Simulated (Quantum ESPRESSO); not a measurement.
# NaI (Fm-3m): from the cell to the phonon bands, part 4 of 5

How does NaI (Fm-3m) vibrate, and is this structure a minimum?

Quantum ESPRESSO 7.5; DFT LDA, scalar-relativistic, plane waves, PseudoDojo norm-conserving pseudopotentials.

So far. Step 12 (Modes along a direction of q (1 0 0)): The field moves one mode, from 130 to 180 cm⁻¹; the others stay. Step 14 (A changed mass): The top of the path falls from 181 to 137 cm⁻¹, a ratio of 0.76; a mode of that atom alone would give 0.71.

**16. Zone-centre response, volume × 0.97**

File ph.in:

```
phonons
&inputph
   prefix = 'x'
   outdir = './tmp'
   fildyn = 's.dyn'
   tr2_ph = 1.0d-18
   epsil = .true.
/
0.000000000000 0.000000000000 0.000000000000
```

The run is started by

```bash
$ OMP_NUM_THREADS=1 mpirun -n 4 ph.x -nk 4 -in ph.in > ph.out
```

Log:

```text
[banners, grids, parts of the stress and lines that vanish by symmetry left out]
[banner, memory and clock lines left out]
Program PHONON v.7.5

     ./tmp/x.save/

     IMPORTANT: XC functional enforced from input :
     Exchange-correlation= PW
                           (   1   4   0   0   0   0   0)
     Any further DFT definition will be discarded
     Please, verify this is what you really want

     G-vector sticks info

     Reading collected, re-writing distributed wavefunctions in ./tmp/

     Number and degeneracy of irreps per q-point
       N         xq(1)         xq(2)         xq(3)   N irreps
       1   0.000000000   0.000000000   0.000000000       2
        3   3

     Calculation of q =    0.0000000   0.0000000   0.0000000

     phonons

     bravais-lattice index     =            2
     lattice parameter (alat)  =      11.7156  a.u.
     unit-cell volume          =     402.0069 (a.u.)^3
     number of atoms/cell      =            2
     number of atomic types    =            2
     kinetic-energy cut-off    =      97.0000  Ry
     charge density cut-off    =     388.0000  Ry
     convergence threshold     =      1.0E-18
     beta                      =       0.7000
     number of iterations used =            4
     Exchange-correlation= PW
                           (   1   4   0   0   0   0   0)

     celldm(1)=   11.71560  celldm(2)=    0.00000  celldm(3)=    0.00000
     celldm(4)=    0.00000  celldm(5)=    0.00000  celldm(6)=    0.00000

     crystal axes: (cart. coord. in units of alat)
               a(1) = ( -0.5000  0.0000  0.5000 )
               a(2) = (  0.0000  0.5000  0.5000 )
               a(3) = ( -0.5000  0.5000  0.0000 )

     reciprocal axes: (cart. coord. in units 2 pi/alat)
               b(1) = ( -1.0000 -1.0000  1.0000 )
               b(2) = (  1.0000  1.0000  1.0000 )
               b(3) = ( -1.0000  1.0000 -1.0000 )

     Atoms inside the unit cell:

     Cartesian axes

     site n.  atom      mass           positions (alat units)
        1  Na     22.9898   tau(    1) = (    0.00000    0.00000    0.00000  )
        2  I     126.9045   tau(    2) = (   -0.50000    0.50000    0.50000  )

     Computing dynamical matrix for
                    q = (   0.0000000   0.0000000   0.0000000 )

     49 Sym.Ops. (with q -> -q+G )

     G cutoff = 1348.9659  (  51733 G-vectors)     FFT grid: ( 54, 54, 54)
     number of k points=    29
                       cart. coord. in units 2pi/alat
        k(    1) = (   0.0000000   0.0000000   0.0000000), wk =   0.0039062
        k(    2) = (  -0.1250000   0.1250000  -0.1250000), wk =   0.0312500
        k(    3) = (  -0.2500000   0.2500000  -0.2500000), wk =   0.0312500
        [... further k-points left out ...]

     PseudoPot. # 1 for Na read from file:
     ./pseudo/Na.upf
     Pseudo is Norm-conserving, Zval =  9.0
     Using radial grid of 1968 points,  4 beta functions with:
                l(1) =   0
                l(2) =   0
                l(3) =   1
                l(4) =   1

     PseudoPot. # 2 for I  read from file:
     ./pseudo/I.upf
     Pseudo is Norm-conserving + core correction, Zval =  7.0
     Using radial grid of 1182 points,  6 beta functions with:
                l(1) =   0
                l(2) =   0
                l(3) =   1
                l(4) =   1
                l(5) =   2
                l(6) =   2

     Mode symmetry, O_h (m-3m)  point group:

     Electric field:
     Dielectric constant
     Born effective charges as d Force / d E

     Atomic displacements:
     There are    2 irreducible representations

     Representation     1      3 modes -  To be done

     Representation     2      3 modes -  To be done

     Alpha used in Ewald sum =   2.8000

     Electric Fields Calculation

      iter #   1   av.it.:   6.5
      thresh= 1.000E-02 alpha_mix =  0.700 |ddv_scf|^2 =  6.000E-08

      iter #   2   av.it.:  12.5
      thresh= 2.449E-05 alpha_mix =  0.700 |ddv_scf|^2 =  5.783E-09

      iter #   3   av.it.:  12.3
      thresh= 7.605E-06 alpha_mix =  0.700 |ddv_scf|^2 =  1.990E-11

      iter #   4   av.it.:  12.5
      thresh= 4.461E-07 alpha_mix =  0.700 |ddv_scf|^2 =  1.299E-13

      iter #   5   av.it.:  12.9
      thresh= 3.605E-08 alpha_mix =  0.700 |ddv_scf|^2 =  5.955E-16

      iter #   6   av.it.:  12.9
      thresh= 2.440E-09 alpha_mix =  0.700 |ddv_scf|^2 =  4.449E-18

      iter #   7   av.it.:  13.5
      thresh= 2.109E-10 alpha_mix =  0.700 |ddv_scf|^2 =  2.899E-20

     End of electric fields calculation

          Dielectric constant in cartesian axis

          (       3.698432825       0.000000000       0.000000000 )
          (       0.000000000       3.698432825      -0.000000000 )
          (       0.000000000      -0.000000000       3.698432825 )

          Effective charges (d Force / dE) in cartesian axis without acoustic sum rule applied (asr)

           atom    1  Na    Mean Z*:        1.15323
      Ex  (        1.15323        0.00000       -0.00000 )
      Ey  (        0.00000        1.15323        0.00000 )
      Ez  (        0.00000        0.00000        1.15323 )
           atom    2  I     Mean Z*:       -1.15533
      Ex  (       -1.15533       -0.00000       -0.00000 )
      Ey  (       -0.00000       -1.15533        0.00000 )
      Ez  (       -0.00000       -0.00000       -1.15533 )

          Effective charges Sum: Mean:       -0.00210
             -0.00210        0.00000       -0.00000
             -0.00000       -0.00210       -0.00000
             -0.00000        0.00000       -0.00210

          Effective charges (d Force / dE) in cartesian axis with asr applied:
           atom    1  Na    Mean Z*:        1.15428
      E*x (        1.15428        0.00000        0.00000 )
      E*y (        0.00000        1.15428       -0.00000 )
      E*z (        0.00000        0.00000        1.15428 )
           atom    2  I     Mean Z*:       -1.15428
      E*x (       -1.15428       -0.00000       -0.00000 )
      E*y (       -0.00000       -1.15428        0.00000 )
      E*z (       -0.00000       -0.00000       -1.15428 )

     Representation #   1 modes #   1   2   3

     Self-consistent Calculation

      iter #   1   av.it.:   5.8
      thresh= 1.000E-02 alpha_mix =  0.700 |ddv_scf|^2 =  3.000E-08

      iter #   2   av.it.:  12.9
      thresh= 1.732E-05 alpha_mix =  0.700 |ddv_scf|^2 =  2.322E-09

      iter #   3   av.it.:  12.7
      thresh= 4.819E-06 alpha_mix =  0.700 |ddv_scf|^2 =  2.421E-11

      iter #   4   av.it.:  12.8
      thresh= 4.920E-07 alpha_mix =  0.700 |ddv_scf|^2 =  3.387E-14

      iter #   5   av.it.:  13.6
      thresh= 1.840E-08 alpha_mix =  0.700 |ddv_scf|^2 =  1.054E-15

      iter #   6   av.it.:  13.3
      thresh= 3.246E-09 alpha_mix =  0.700 |ddv_scf|^2 =  6.950E-18

      iter #   7   av.it.:  13.6
      thresh= 2.636E-10 alpha_mix =  0.700 |ddv_scf|^2 =  3.723E-20

     End of self-consistent calculation

     Convergence has been achieved

     Representation #   2 modes #   4   5   6

     Self-consistent Calculation

      iter #   1   av.it.:   8.0
      thresh= 1.000E-02 alpha_mix =  0.700 |ddv_scf|^2 =  4.906E-07

      iter #   2   av.it.:  13.6
      thresh= 7.004E-05 alpha_mix =  0.700 |ddv_scf|^2 =  6.192E-09

      iter #   3   av.it.:  13.4
      thresh= 7.869E-06 alpha_mix =  0.700 |ddv_scf|^2 =  4.460E-10

      iter #   4   av.it.:  12.9
      thresh= 2.112E-06 alpha_mix =  0.700 |ddv_scf|^2 =  1.974E-12

      iter #   5   av.it.:  13.7
      thresh= 1.405E-07 alpha_mix =  0.700 |ddv_scf|^2 =  1.698E-14

      iter #   6   av.it.:  13.5
      thresh= 1.303E-08 alpha_mix =  0.700 |ddv_scf|^2 =  5.768E-17

      iter #   7   av.it.:  13.6
      thresh= 7.595E-10 alpha_mix =  0.700 |ddv_scf|^2 =  2.875E-18

      iter #   8   av.it.:  13.8
      thresh= 1.695E-10 alpha_mix =  0.700 |ddv_scf|^2 =  6.773E-21

     End of self-consistent calculation

     Convergence has been achieved

     Number of q in the star =    1
     List of q in the star:
          1   0.000000000   0.000000000   0.000000000

          Dielectric constant in cartesian axis

          (       3.698432825       0.000000000       0.000000000 )
          (       0.000000000       3.698432825      -0.000000000 )
          (       0.000000000      -0.000000000       3.698432825 )

          Effective charges (d Force / dE) in cartesian axis without acoustic sum rule applied (asr)

           atom    1  Na    Mean Z*:        1.15323
      Ex  (        1.15323        0.00000       -0.00000 )
      Ey  (        0.00000        1.15323        0.00000 )
      Ez  (        0.00000        0.00000        1.15323 )
           atom    2  I     Mean Z*:       -1.15533
      Ex  (       -1.15533       -0.00000       -0.00000 )
      Ey  (       -0.00000       -1.15533        0.00000 )
      Ez  (       -0.00000       -0.00000       -1.15533 )

          Effective charges Sum: Mean:       -0.00210
             -0.00210        0.00000       -0.00000
             -0.00000       -0.00210       -0.00000
             -0.00000        0.00000       -0.00210

          Effective charges (d Force / dE) in cartesian axis with asr applied:
           atom    1  Na    Mean Z*:        1.15428
      E*x (        1.15428        0.00000        0.00000 )
      E*y (        0.00000        1.15428       -0.00000 )
      E*z (        0.00000        0.00000        1.15428 )
           atom    2  I     Mean Z*:       -1.15428
      E*x (       -1.15428       -0.00000       -0.00000 )
      E*y (       -0.00000       -1.15428        0.00000 )
      E*z (       -0.00000       -0.00000       -1.15428 )

     Diagonalizing the dynamical matrix

     q = (    0.000000000   0.000000000   0.000000000 )

 **************************************************************************
     freq (    1) =       0.061956 [THz] =       2.066638 [cm-1]
     freq (    2) =       0.061956 [THz] =       2.066638 [cm-1]
     freq (    3) =       0.061956 [THz] =       2.066638 [cm-1]
     freq (    4) =       4.215362 [THz] =     140.609352 [cm-1]
     freq (    5) =       4.215362 [THz] =     140.609352 [cm-1]
     freq (    6) =       4.215362 [THz] =     140.609352 [cm-1]
 **************************************************************************

     Mode symmetry, O_h (m-3m)  point group:

     freq (   1-   3) =          2.1  [cm-1]   --> T_1u G_15  G_4- I
     freq (   4-   6) =        140.6  [cm-1]   --> T_1u G_15  G_4- I
```

Elapsed: 5.1 min, on 4 MPI ranks of Intel Xeon at 2.70GHz, shared host; 20 min of CPU time.

Read from the output:

```yaml
miss_of_the_charge_sum_rule: 0.002100 e
largest_acoustic_frequency_at_the_zone_centre_before_the_sum_rule: 2.07 cm⁻¹
highest_optical_zone_centre_mode_no_lo_to_term: 140.6 cm⁻¹
lowest_optical_zone_centre_mode: 140.6 cm⁻¹
mean_high_frequency_dielectric_constant: 3.698
largest_born_charge_in_size_third_of_the_trace: 1.155 e
```

Born charge (rows field, columns displacement), before the sum rule (e), principal values of the symmetric part by kind of site:

```tsv
atom	atoms with these values	low	middle	high	mean
Na1	1	1.15	1.15	1.15	1.15
I2	1	-1.16	-1.16	-1.16	-1.16
```

In full for I2:

```
-1.16  0.00  0.00
 0.00 -1.16  0.00
 0.00  0.00 -1.16
```

High-frequency dielectric tensor:

```
3.70 0.00 0.00
0.00 3.70 0.00
0.00 0.00 3.70
```

The highest optical mode without the LO-TO term lies at 140.6 cm⁻¹.

**17. Ground state, volume × 1.03**

File scf.in:

```
&control
   calculation = 'scf'
   prefix = 'x'
   outdir = './tmp'
   pseudo_dir = './pseudo'
   tprnfor = .true.
   tstress = .true.
/
&system
   ibrav = 2
   celldm(1) = 11.95234127
   nat = 2
   ntyp = 2
   ecutwfc = 97.0
   occupations = 'fixed'
   nbnd = 10
/
&electrons
   conv_thr = 1.0d-12
   mixing_beta = 0.7
   electron_maxstep = 100
/
ATOMIC_SPECIES
 Na     22.9898  Na.upf
 I     126.9045  I.upf
ATOMIC_POSITIONS crystal
 Na     0.000000000   0.000000000   0.000000000
 I      0.500000000   0.500000000   0.500000000
K_POINTS automatic
 8 8 8 0 0 0
```

The run is started by

```bash
$ OMP_NUM_THREADS=1 mpirun -n 4 pw.x -nk 4 -in scf.in > scf.out
```

Log:

```text
[banners, grids, parts of the stress and lines that vanish by symmetry left out]
[banner, memory and clock lines left out]
Program PWSCF v.7.5

[...]
kinetic-energy cutoff     =      97.0000  Ry
     charge density cutoff     =     388.0000  Ry
     scf convergence threshold =      1.0E-12
[...]
Exchange-correlation= SLA  PW   NOGX NOGC
                           (   1   4   0   0   0   0   0)
[...]
48 Sym. Ops., with inversion, found
[...]
number of k points=    29
[...]
End of self-consistent calculation
[...]
highest occupied, lowest unoccupied level (ev):     2.1134    5.6345
!    total energy              =    -117.44527995 Ry
[...]
convergence has been achieved in  10 iterations
[...]
atom    1 type  1   force =     0.00000000    0.00000000    0.00000000
     atom    2 type  2   force =     0.00000000    0.00000000    0.00000000
     Total force =     0.000000     Total SCF correction =     0.000000
[...]
total   stress  (Ry/bohr**3)                   (kbar)     P=       -5.74
[...]
XML data file, charge density, pseudopotentials, collected wavefunctions
```

Wall time 22 s (4 MPI ranks); 86 s of CPU time.

This step gave:

| Property | Result |
| --- | --- |
| volume per atom | 31.63 Å³ |
| pressure | -0.5740 GPa |
| gap on the k-mesh | 3.521 eV |

(Part 4 of 5 ends here.)

[Host names and launcher messages were left out of these logs when they were recorded.]

[Logs are printed without paths, hosts, clocks, repeated set-up lines and the standing remarks that a program may print on its own settings, such as how far it seeks lower states.]

[Hosts, paths, dates, database ids (printed as entryN), source tags and the programs' standing remarks are cut or masked in the printed files.]
